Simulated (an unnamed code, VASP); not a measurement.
# One calculation of Co, two programs

Contents of INCAR:

```
PREC     = Accurate       # precision mode
ENCUT    = 600            # plane-wave cutoff, eV
EDIFF    = 1E-6           # SCF threshold, eV
ISMEAR   = -1             # smearing method
SIGMA    = 0.1            # smearing width, eV
LREAL    = False          # projectors in reciprocal space
LASPH    = True           # aspherical terms in the spheres
NELM     = 60             # most SCF steps
ALGO     = Normal         # electronic algorithm
ISIF     = 3              # what is computed and relaxed
LWAVE    = False          # write WAVECAR
LCHARG   = False          # write CHGCAR
GGA      = PE             # functional
IBRION   = 2              # ionic algorithm
NSW      = 80             # ionic steps
EDIFFG   = -0.01          # ionic threshold
```

The input KPOINTS:

```
regular mesh
0
Gamma
  11 11 11
```

The input POSCAR:

```
Co
1.0
    0.0000000000      2.4634331982      2.4634331982
    2.4634331982      0.0000000000      2.4634331982
    2.4634331982      2.4634331982      0.0000000000
Co
2
Direct
    0.1250000000      0.1250000000      0.1250000000
    0.8750000000      0.8750000000      0.8750000000
```

Input for the unnamed code:

```yaml
crystal:
  lattice:
    - [0.0, 2.4634331982, 2.4634331982]
    - [2.4634331982, 0.0, 2.4634331982]
    - [2.4634331982, 2.4634331982, 0.0]
  atoms:
    - { symbol: Co, position: [0.125, 0.125, 0.125] }
    - { symbol: Co, position: [0.875, 0.875, 0.875] }
hamiltonian:
  xc: pbe
  pseudopotentials:
    kind: paw
    paw:
      Co: "pseudopotentials/Co.paw"
basis:
  ecutwfc: 420
  fft_grid_basis: typed
kpoints:
  mp_grid: { grid: [11, 11, 11], shift: [0, 0, 0] }
magnetization:
  spin_polarized: false
scf:
  occupations: { method: fermi_dirac, width: 0.1 }
relax:
  max_steps: 60
  f_tol: 0.01
  cell: {}
```

The cell was built by a generator and needn't be a form met in nature.

Alike in both runs: task relaxation of cell and atoms; functional PBE; k mesh 11 × 11 × 11; occupations fermi-dirac, width 0.1 eV; no spin polarisation.

```csv
,VASP,unnamed code
version,VASP 6.6.1,unnamed code
potentials or method,"VASP PAW PBE potentials, release 64 (Co)","plane waves (420 eV) with PAW, scalar-relativistic"
plane-wave cutoff (eV),600,420
valence electrons in the cell,18,34
```

```tsv
	VASP	unnamed code	unnamed code less VASP
relaxed volume (Å³/atom)	14.81	14.93	+0.123
relaxed cell length with the largest relative difference (Å)	3.473	3.483	+0.0096
```

The two sets of potentials don't hold the same shells in valence.

Caveats: the run has no spin polarisation. Spin polarisation is off, so any magnetic state and its effect on volume and gap are missing.

How long it took:

- unnamed code: 10 s of wall time on 1 thread of an Intel Xeon Platinum 8259CL (Skylake/Cascade Lake), started by `dft run input.yaml --threads 1 --pin off --max-ram 3584MiB --backend cpu --events-out ev --progress --plain --runs-dir out`.

Each run was timed once on a host shared with other jobs, which can slow it. The unnamed code's time covers its whole relaxation, of 4 steps. The unnamed code was a development build. These times show the scale of the cost.
